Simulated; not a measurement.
# EuO (Fm-3m): a vacancy on O, part 2 of 4

Aim: put a vacancy on O into a supercell of EuO (Fm-3m) with 16 atoms, relax the atoms and find what it costs and how the neighbours respond.

DFT PBE+U (U_eff = 6 eV on Eu 4f), scalar-relativistic, plane waves, PAW. The steps go on from the part before.

**3. The perfect crystal in the supercell of 16 atoms**

File input.yaml:

```yaml
crystal:
  lattice:
    - [0.0, 5.1755601452, 5.1755601452]
    - [5.1755601452, 0.0, 5.1755601452]
    - [5.1755601452, 5.1755601452, 0.0]
  atoms:
    - { symbol: Eu, position: [0.25, 0.25, 0.25], spin: 7.44 }
    - { symbol: Eu, position: [0.25, 0.25, 0.75], spin: 7.44 }
    - { symbol: Eu, position: [0.25, 0.75, 0.25], spin: 7.44 }
    - { symbol: Eu, position: [0.25, 0.75, 0.75], spin: 7.44 }
    - { symbol: Eu, position: [0.75, 0.25, 0.25], spin: 7.44 }
    - { symbol: Eu, position: [0.75, 0.25, 0.75], spin: 7.44 }
    - { symbol: Eu, position: [0.75, 0.75, 0.25], spin: 7.44 }
    - { symbol: Eu, position: [0.75, 0.75, 0.75], spin: 7.44 }
    - { symbol: O, position: [0.0, 0.5, 0.5] }
    - { symbol: O, position: [0.0, 0.5, 0.0] }
    - { symbol: O, position: [0.0, 0.0, 0.5] }
    - { symbol: O, position: [0.0, 0.0, 0.0] }
    - { symbol: O, position: [0.5, 0.5, 0.5] }
    - { symbol: O, position: [0.5, 0.5, 0.0] }
    - { symbol: O, position: [0.5, 0.0, 0.5] }
    - { symbol: O, position: [0.5, 0.0, 0.0] }
basis:
  ecutwfc: 420
  xc_grid: 2
kpoints:
  mp_grid: { grid: [3, 3, 3], shift: [0.0, 0.0, 0.0] }
hamiltonian:
  xc: pbe
  hubbard: { sites: [{ species: Eu, l: f, u_eff: 6.0 }] }
scf:
  occupations: { method: gaussian, width: 0.02 }
  lower_state_search: "off"
output:
  forces: true
  stress: true
  eigenvalues: true
  populations: true
  write_density: true
  write_potential: true
  elf: true
  volumetric_format: npy
magnetization:
  spin_polarized: true
```

The run is started by

```console
dft run input.yaml --threads 8 --pin off --max-ram 14336MiB --backend cpu --events-out ev --progress --plain --runs-dir out
```

Log:

```text
Warning: RAYON_NUM_THREADS=8 ignored (pool sized by the plan → 8); use --threads N
Eu: projections on atomic orbitals take those of the free atom [Kr 4d10] 4f7 5s2 5p6 5d0 6s2, of charge +0.00 (hamiltonian.pseudopotentials.projection_atoms); the dataset's partial waves leave at most 1.0e-3 of an orbital's norm unspanned inside its sphere
O: projections on atomic orbitals take those of the free atom [He] 2s2 2p4, of charge +0.00 (hamiltonian.pseudopotentials.projection_atoms); the dataset's partial waves leave at most 1.9e-8 of an orbital's norm unspanned inside its sphere
Engine: dft, x86_64-unknown-linux-gnu
Pseudopotentials: kind: paw
Pseudopotential: Eu, paw, valence charge 17, recommended cutoff 420 eV (normal), Eu.paw
Pseudopotential: O, paw, valence charge 6, recommended cutoff 420 eV (normal), O.paw
Functional definition: PBE
  parameter kappa = 0.804
  parameter beta = 0.06672455060314922
  exchange = pbe_x(kappa = kappa, mu = beta*pi^2/3)
  correlation = pbe_c(beta = beta)
Crystal: 16 atoms, lattice volume = 277.269 Å³
Basis set: ecut = 420 eV, 5521 PW (Γ), exchange–correlation on 100×100×100 points (8 copies of the dense FFT grid, shifted against one another)
Bands: 147, of which v1, the nominal top of the filled ones, is band 92 counted from 1 (91 counted from 0)
Symmetry: 384 space group operations
Space group: Fm-3m (ITA 225), of the structure as read, at distance tolerance 6.5e-5 Å
Magnetic group: BNS 225.116 (UNI 1618), of the structure as read, at distance tolerance 6.5e-5 Å
k-points: 4 of 27
Non-local potential: Eu, projectors of the file, l = 0: 3, l = 1: 2, l = 2: 2, l = 3: 3
Non-local potential: O, projectors of the file, l = 0: 2, l = 1: 2, l = 2: 1
PAW form: soft (Blöchl's): semilocal exchange-correlation on the pseudo side does not see the compensation charge
PAW one-centre angular grid: Eu, 590 points (default); XC on 64 Gauss nodes
PAW one-centre angular grid: O, 110 points (default); XC on 64 Gauss nodes
Initial density: superposition of atomic densities (chi_scale 0.1, normalization cell)
Starting moments: Σ|m| = 59.52 μB on 8 of 16 sites
Initial wavefunctions: pseudopotential atomic-orbital guess
Functional: x = pbe(κ = 0.804, μ = 0.2195149727645171), c = pbe(β = 0.06672455060314922)
SCF iter   1: F=—  HF=-74685.535198 eV  |F-HF|=—  |Δ(HF+E_count)|=         —  Δρ=3.34e-1 (↑3.34e-1 ↓2.60e-1)  dr2=5.82e1  dr2_m=2.15e2  M=56.000 μB ∫|m|=57.724 μB  β_m=1.00  ethr=3.10e-3  ⟨swp⟩=5.9  Hψ=3792  notcnv=0  defer=15
preconditioner: auto → Resta (q_TF=auto, 2.548 Å⁻¹)  ε∞=4.8  [insulator: Δε(μ)=2.079 eV  Ē_g=14.816 eV  σ=0.020 eV  W_gap=1.00  n_scr=64 (ndim 8)  ℏωp=28.9 eV  f_vac=0.000  D(μ)=0.00/eV (n_scr^D=0)  ε∞_Penn≈4.8]
spin=Collinear: Resta preconditioning applied to the charge; magnetization (m = ρ↑ − ρ↓) channel mixes plain (no charge-response kernel on spin).
SCF iter   2: F=—  HF=-74631.090316 eV  |F-HF|=—  |Δ(HF+E_count)|=    5.44e1  Δρ=6.24e-2 (↑6.24e-2 ↓3.16e-2)  dr2=1.11e1  dr2_m=3.97e0  M=56.000 μB ∫|m|=57.421 μB  β_m=1.00  ethr=3.10e-3  ⟨swp⟩=3.5  Hψ=3051  notcnv=0  defer=173
SCF iter   3: F=—  HF=-74648.305700 eV  |F-HF|=—  |Δ(HF+E_count)|=    1.72e1  Δρ=1.98e-2 (↑1.98e-2 ↓1.58e-2)  dr2=1.97e0  dr2_m=9.28e-2  M=56.000 μB ∫|m|=57.494 μB  β_m=1.00  ethr=3.10e-3  ⟨swp⟩=3.8  Hψ=3079  notcnv=0  defer=174
SCF iter   4: F=—  HF=-74668.705923 eV  |F-HF|=—  |Δ(HF+E_count)|=    2.04e1  Δρ=8.57e-3 (↑8.57e-3 ↓6.61e-3)  dr2=2.57e-1  dr2_m=8.08e-2  M=56.000 μB ∫|m|=57.493 μB  β_m=0.30  ethr=1.07e-3  ⟨swp⟩=3.9  Hψ=2600  notcnv=0  defer=169
SCF iter   5: F=—  HF=-74681.897994 eV  |F-HF|=—  |Δ(HF+E_count)|=    1.32e1  Δρ=7.11e-3 (↑5.68e-3 ↓7.11e-3)  dr2=4.70e-2  dr2_m=9.00e-2  M=56.000 μB ∫|m|=57.498 μB  β_m=0.30  ethr=1.40e-4  ⟨swp⟩=3.2  Hψ=2628  notcnv=0  defer=172
Mixer restart at iter 5: flushing history
spin-set hold released at iteration 5 (site moments contracting): the magnetisation degrees of freedom join the quasi-Newton model from the next iteration; the mixer history was flushed
SCF iter   6: F=—  HF=-74686.807249 eV  |F-HF|=—  |Δ(HF+E_count)|=    4.91e0  Δρ=7.22e-3 (↑4.76e-3 ↓7.22e-3)  dr2=3.99e-2  dr2_m=8.39e-2  M=56.000 μB ∫|m|=57.492 μB  β_m=0.64  ethr=2.56e-5  ⟨swp⟩=4.0  Hψ=2548  notcnv=0  defer=172
SCF iter   7: F=—  HF=-74692.471363 eV  |F-HF|=—  |Δ(HF+E_count)|=    5.66e0  Δρ=6.39e-3 (↑6.39e-3 ↓2.23e-3)  dr2=6.15e-2  dr2_m=4.13e-2  M=56.000 μB ∫|m|=57.471 μB  β_m=0.62  ethr=2.17e-5  ⟨swp⟩=6.2  Hψ=3822  notcnv=0  defer=180
SCF iter   8: F=—  HF=-74692.454944 eV  |F-HF|=—  |Δ(HF+E_count)|=   1.64e-2  Δρ=1.46e-3 (↑1.33e-3 ↓1.46e-3)  dr2=2.48e-3  dr2_m=4.27e-3  M=56.000 μB ∫|m|=57.506 μB  β_m=0.71  ethr=2.17e-5  ⟨swp⟩=4.4  Hψ=2589  notcnv=0  defer=187
SCF iter   9: F=—  HF=-74692.461986 eV  |F-HF|=—  |Δ(HF+E_count)|=   7.04e-3  Δρ=4.74e-4 (↑3.38e-4 ↓4.74e-4)  dr2=3.98e-4  dr2_m=3.47e-4  M=56.000 μB ∫|m|=57.515 μB  β_m=0.79  ethr=1.35e-6  ⟨swp⟩=2.5  Hψ=2029  notcnv=0  defer=187
SCF iter  10: F=—  HF=-74692.462703 eV  |F-HF|=—  |Δ(HF+E_count)|=   7.17e-4  Δρ=2.81e-4 (↑2.81e-4 ↓1.81e-4)  dr2=3.17e-4  dr2_m=3.57e-5  M=56.000 μB ∫|m|=57.524 μB  β_m=0.64  ethr=2.16e-7  ⟨swp⟩=2.0  Hψ=1930  notcnv=0  defer=187
SCF iter  11: F=—  HF=-74692.462618 eV  |F-HF|=—  |Δ(HF+E_count)|=   8.47e-5  Δρ=6.06e-5 (↑4.12e-5 ↓6.06e-5)  dr2=2.08e-5  dr2_m=2.38e-6  M=56.000 μB ∫|m|=57.524 μB  β_m=0.82  ethr=1.73e-7  ⟨swp⟩=2.2  Hψ=1801  notcnv=0  defer=187
SCF iter  12: F=—  HF=-74692.462392 eV  |F-HF|=—  |Δ(HF+E_count)|=   2.27e-4  Δρ=1.08e-5 (↑9.55e-6 ↓1.08e-5)  dr2=1.11e-6  dr2_m=6.28e-8  M=56.000 μB ∫|m|=57.526 μB  β_m=0.91  ethr=1.13e-8  ⟨swp⟩=2.0  Hψ=1704  notcnv=0  defer=189
SCF iter  13: F=-74692.462393 eV  HF=-74692.462393 eV  |F-HF|=2.18e-8  |Δ(HF+E_count)|=   1.54e-6  Δρ=1.92e-6 (↑1.92e-6 ↓1.90e-6)  dr2=2.10e-8  dr2_m=5.35e-9  M=56.000 μB ∫|m|=57.527 μB  ethr=5.43e-11  ⟨swp⟩=16.4  Hψ=9611  notcnv=0
SCF 1 converged in 13 iterations: F = -74692.462393 eV  dr2 = 2.10e-8
SCF converged after 13 iterations
Magnetization: 56.0000 μB (120.0000 up, 64.0000 down)
Absolute magnetization: 57.5270 μB (∫|ρ↑−ρ↓|, with the PAW one-centre terms)
Spin contamination: 0.1008 ħ² per cell (⟨S²⟩ above its minimum at these occupations)
Per-site moments (μB) at R_I (Å): [(6.763463301689211, 1.0674592799475), (6.763463301689211, 1.0674592799475), (6.763463301689211, 1.0674592799475), (6.763463301689211, 1.0674592799475), (6.763463301689212, 1.0674592799475), (6.763463301689212, 1.0674592799475), (6.763463301689212, 1.0674592799475), (6.763463301689212, 1.0674592799475), (-0.08272788958398078, 1.0674592799475), (-0.08272788958398081, 1.0674592799475), (-0.08272788958398056, 1.0674592799475), (-0.08272788958398064, 1.0674592799475), (-0.08272788958398089, 1.0674592799475), (-0.08272788958398092, 1.0674592799475), (-0.08272788958398068, 1.0674592799475), (-0.08272788958398072, 1.0674592799475)]
Free energy (F): -74692.462393 eV
Harris-Foulkes:  -74692.462393 eV  (|F-HF|=2.18e-8)
Internal energy: -74692.462393 eV  (E = F + TS)
E sigma→0 (E₀):  -74692.462393 eV
Fermi energy:    12.550648 eV
--- Per-component energies (eV) ---
  E_band       = 378.969283
  E_kinetic    = 4217.586513
  E_local      = -15918.737428  (includes V_loc(G=0)·N_el)
  E_nonlocal   = 4217.620387
  E_hartree    = 6255.715246
  E_xc         = -2017.672061
  E_vxc        = -2389.035823  (∫ρ·V_xc dr)
  E_hubbard    = 1.615880  (on-site DFT+U / exact-exchange correction)
  E_vhub       = -164.075576  (the Hubbard potential's part of the band-sum identity)
  E_paw        = -52391.544509  (= ΣΔE_a)
  E_vpaw       = -2095.827470  (= ΣTr[D̂ρ^β])
  E_aug_tail   = 0.018754  (compensation charges beyond the density's cutoff)
  E_ewald      = -19057.065176
  E_smearing   = -0.000000  (= −TS)
  E_closure    = 0.000000  (closes the sum)
  Σ components = -74692.462393   (vs F -74692.462393, Δ=0.00e0)
--- Forces (eV/Å), atoms counted from 1 ---
  atom   1  Eu     0.00000000     0.00000000     0.00000000
  atom   2  Eu     0.00000000     0.00000000    -0.00000000
  atom   3  Eu     0.00000000    -0.00000000     0.00000000
  atom   4  Eu     0.00000000    -0.00000000    -0.00000000
  atom   5  Eu     0.00000000     0.00000000    -0.00000000
  atom   6  Eu     0.00000000    -0.00000000    -0.00000000
  atom   7  Eu    -0.00000000     0.00000000     0.00000000
  atom   8  Eu     0.00000000    -0.00000000    -0.00000000
  atom   9  O      0.00000000    -0.00000000    -0.00000000
  atom  10  O      0.00000000    -0.00000000    -0.00000000
  atom  11  O      0.00000000    -0.00000000    -0.00000000
  atom  12  O      0.00000000    -0.00000000     0.00000000
  atom  13  O      0.00000000    -0.00000000     0.00000000
  atom  14  O      0.00000000     0.00000000    -0.00000000
  atom  15  O      0.00000000     0.00000000     0.00000000
  atom  16  O      0.00000000    -0.00000000     0.00000000
  max |Σ_I F_I| component: 9.70e-28 eV/Å
--- Stress (GPa, compression-positive) ---
        0.101188      -0.000000       0.000000
       -0.000000       0.101188      -0.000000
        0.000000      -0.000000       0.101188
  P = ⅓ Tr σ = 0.1012 GPa (1.012 kbar)
--- Band table (eV; the first three rows and the last of 8) ---
  k-point 0 ↑: bands = ["-27.1328", "-27.0439", "-27.0439", "-27.0439", "-27.0439", "-27.0164", "-27.0164", "-27.0164", "-7.4156", "-7.4156", "-7.4156", "-7.4156", "-6.5362", "-6.5362", "-6.5362", "-6.0009", "-6.0009", "-6.0009", "-6.0009", "-6.0009", "-6.0009", "-5.7468", "-5.7468", "-5.7468", "-5.7468", "-5.7468", "-5.7468", "-5.7468", "-5.7468", "-5.6602", "-5.6602", "-5.6602", "-4.8186", "-4.7528", "-4.7528", "-4.7528", "-3.3471", "-3.3471", "-3.3471", "-3.3471", "7.8889", "7.8889", "7.8889", "7.8889", "9.0270", "9.0270", "9.0270", "9.0270", "9.0270", "9.0270", "9.0270", "9.0270", "9.5572", "9.5572", "9.5572", "9.6921", "9.6921", "9.6921", "9.6921", "9.6921", "9.6921", "9.8229", "9.8229", "9.8229", "11.1431", "11.2864", "11.2864", "11.2864", "11.2864", "11.3242", "11.3242", "11.3242", "11.3242", "11.3242", "11.3242", "11.3242", "11.3242", "11.3611", "11.3611", "11.3611", "11.4370", "11.4370", "11.4370", "11.4733", "11.4733", "11.4733", "11.4733", "11.4733", "11.4733", "11.5472", "11.5472", "11.5472", "11.5665", "11.5665", "11.5665", "11.5665", "11.5665", "11.5665", "11.5665", "11.5665", "11.5967", "11.5967", "11.5967", "11.6013", "11.6013", "11.6013", "11.6013", "11.6057", "11.6057", "11.6057", "11.6057", "12.1281", "12.1281", "12.1281", "12.1281", "12.1281", "12.1281", "12.3578", "12.3578", "12.3578", "12.7435", "12.7435", "12.7435", "13.5382", "15.6349", "15.6349", "15.6349", "16.1867", "16.1867", "16.1867", "16.1867", "17.2840", "17.2840", "17.2840", "17.8265", "17.8265", "18.2968", "18.2968", "18.2968", "18.2968", "18.2968", "18.2968", "18.2968", "18.2968", "18.6951", "18.6951", "18.6951"]
  k-point 1 ↑: bands = ["-27.1108", "-27.0663", "-27.0380", "-27.0380", "-27.0380", "-27.0245", "-27.0245", "-27.0245", "-7.1967", "-7.1967", "-7.1967", "-7.1234", "-6.6889", "-6.6889", "-6.6889", "-6.3627", "-6.1555", "-6.1555", "-6.1555", "-5.9384", "-5.9384", "-5.9384", "-5.9066", "-5.9066", "-5.9066", "-5.8115", "-5.8115", "-5.8115", "-5.7250", "-5.7250", "-5.6817", "-5.6817", "-4.2602", "-4.2602", "-4.2602", "-4.1832", "-3.6111", "-3.6111", "-3.6111", "-3.5641", "8.2302", "8.3603", "8.3603", "8.3603", "9.0332", "9.1666", "9.1666", "9.2047", "9.2047", "9.2047", "9.2171", "9.2171", "9.2171", "9.2875", "9.2875", "9.2875", "9.4330", "9.4330", "9.5527", "9.5527", "9.5527", "9.5861", "9.5861", "9.5861", "11.1831", "11.2636", "11.3386", "11.3386", "11.3386", "11.3423", "11.3423", "11.3423", "11.3654", "11.3654", "11.3654", "11.3723", "11.3723", "11.3723", "11.3855", "11.3855", "11.4323", "11.4323", "11.4323", "11.4714", "11.4714", "11.4714", "11.4850", "11.4850", "11.4850", "11.4860", "11.4860", "11.4860", "11.5166", "11.5166", "11.5310", "11.5310", "11.5310", "11.5485", "11.5485", "11.5485", "11.5988", "11.6035", "11.6067", "11.6067", "11.6067", "11.6643", "11.6755", "11.6755", "11.6755", "11.6896", "11.6896", "11.7371", "11.7371", "11.7371", "11.9417", "11.9417", "11.9417", "11.9815", "12.0681", "12.0681", "13.8379", "13.8379", "13.8379", "14.8102", "15.6610", "15.7121", "15.7121", "15.7121", "15.9282", "16.2277", "16.2277", "17.1571", "17.1571", "17.1571", "17.1808", "17.5399", "17.5399", "17.5819", "17.5819", "17.5819", "18.6017", "18.6017", "18.6901", "18.6901", "18.6901", "18.7101", "18.7101"]
  k-point 2 ↑: bands = ["-27.1037", "-27.0459", "-27.0454", "-27.0454", "-27.0454", "-27.0454", "-27.0181", "-27.0181", "-7.1491", "-7.1491", "-7.1491", "-7.1491", "-6.6662", "-6.4052", "-6.4052", "-6.4014", "-6.4014", "-6.3482", "-6.1385", "-6.1385", "-5.9531", "-5.9531", "-5.9531", "-5.9531", "-5.9161", "-5.9161", "-5.7478", "-5.7478", "-5.7478", "-5.7478", "-5.7459", "-5.7459", "-4.2644", "-4.1867", "-4.1867", "-4.1632", "-3.5764", "-3.5764", "-3.5764", "-3.5764", "8.2604", "8.2604", "8.2604", "8.2604", "8.8248", "9.0303", "9.0639", "9.0639", "9.0661", "9.0661", "9.0661", "9.0661", "9.4309", "9.4309", "9.4309", "9.4309", "9.5797", "9.5797", "9.6525", "9.6525", "9.6718", "9.6718", "9.7530", "9.7530", "11.1992", "11.3265", "11.3265", "11.3265", "11.3265", "11.3473", "11.3473", "11.3473", "11.3473", "11.3697", "11.3697", "11.3725", "11.3821", "11.3821", "11.3821", "11.3821", "11.4146", "11.4437", "11.4437", "11.4582", "11.4582", "11.4596", "11.4596", "11.5132", "11.5231", "11.5231", "11.5261", "11.5261", "11.5317", "11.5464", "11.5464", "11.5734", "11.5734", "11.5734", "11.5734", "11.5904", "11.5904", "11.5904", "11.5904", "11.6049", "11.6049", "11.6052", "11.6052", "11.6052", "11.6052", "11.6662", "11.6662", "11.6662", "11.6662", "11.7943", "11.7943", "11.8426", "12.1163", "12.1163", "12.1956", "12.1956", "13.3791", "14.4159", "14.4159", "14.7326", "14.7584", "16.0535", "16.0535", "16.0535", "16.0535", "16.4490", "16.8501", "16.8501", "16.9118", "16.9118", "16.9118", "16.9118", "17.3407", "17.3407", "17.9385", "17.9385", "17.9385", "17.9385", "17.9694", "17.9694", "18.2285", "18.5384", "18.5384"]
  k-point 3 ↓: bands = ["-23.9633", "-23.9438", "-23.9438", "-23.9035", "-23.9035", "-23.8827", "-23.8827", "-23.8825", "-5.7674", "-5.7674", "-5.7554", "-5.7554", "-5.7484", "-5.7438", "-5.7438", "-5.7092", "-4.0561", "-3.8785", "-3.8785", "-3.7461", "-3.7461", "-3.7302", "-3.7302", "-3.5625", "-3.5625", "-3.4990", "-3.4968", "-3.4473", "-3.4473", "-3.4420", "-3.4420", "-3.2791", "-2.8095", "-2.7895", "-2.7895", "-2.7460", "-2.7460", "-2.7330", "-2.7330", "-2.6229", "8.8131", "8.8131", "8.8480", "8.9222", "8.9222", "8.9729", "8.9753", "8.9753", "9.3651", "9.3993", "9.3993", "9.4253", "9.6588", "9.6588", "9.6600", "9.6600", "9.7382", "9.7382", "9.8040", "9.8040", "9.9284", "9.9642", "9.9642", "9.9886", "15.3449", "15.3449", "15.3973", "15.3973", "16.0603", "16.1055", "16.5512", "16.5512", "16.5997", "16.7463", "16.7463", "17.0220", "17.0220", "17.5834", "17.5969", "17.6866", "17.6866", "18.5829", "18.8816", "18.8816", "19.0092", "19.0092", "19.2983", "19.2983", "19.5405", "19.5515", "19.5515", "19.9093", "19.9093", "19.9950", "20.3624", "20.3796", "20.3796", "20.6070", "20.6070", "20.8537", "21.1445", "21.1445", "21.3193", "21.3193", "21.6087", "21.7084", "21.7110", "21.7110", "21.7123", "21.7123", "21.8072", "21.8072", "21.8925", "22.0063", "22.0063", "22.1413", "22.1476", "22.1476", "22.1693", "22.1693", "22.1791", "22.1791", "22.1905", "22.1905", "22.1975", "22.2058", "22.2058", "22.2321", "22.2321", "22.2388", "22.2388", "22.2401", "22.2456", "22.2826", "22.2991", "22.2991", "22.3069", "22.3069", "22.3273", "22.3273", "22.3302", "22.3310", "22.3333", "22.3333", "22.3500", "22.3565", "22.3565"]
Occupation matrices written to <dir>
--- Löwdin populations: 16 sites ---
  site symbol       q [e]    m [muB]
     0     Eu     16.3959     7.0956
     1     Eu     16.3959     7.0956
     2     Eu     16.3959     7.0956
     3     Eu     16.3959     7.0956
     4     Eu     16.3959     7.0956
     5     Eu     16.3959     7.0956
     6     Eu     16.3959     7.0956
     7     Eu     16.3959     7.0956
     8      O      6.5713    -0.0994
     9      O      6.5713    -0.0994
    10      O      6.5713    -0.0994
    11      O      6.5713    -0.0994
    12      O      6.5713    -0.0994
    13      O      6.5713    -0.0994
    14      O      6.5713    -0.0994
    15      O      6.5713    -0.0994
  spilling = 0.001426 (of n_electrons = 184.000000)
```

Wall time 4.1 s (8 threads of Intel Xeon 6975P-C (Granite Rapids), shared host); peak memory 1.7 GiB.

Result: volume 17.329 Å³/atom, pressure 0.10 GPa, gap on the mesh 0.39 eV, spin moments in the atoms' spheres Eu 6.76; O -0.08 μB.

(Continued in part 3 of 4.)
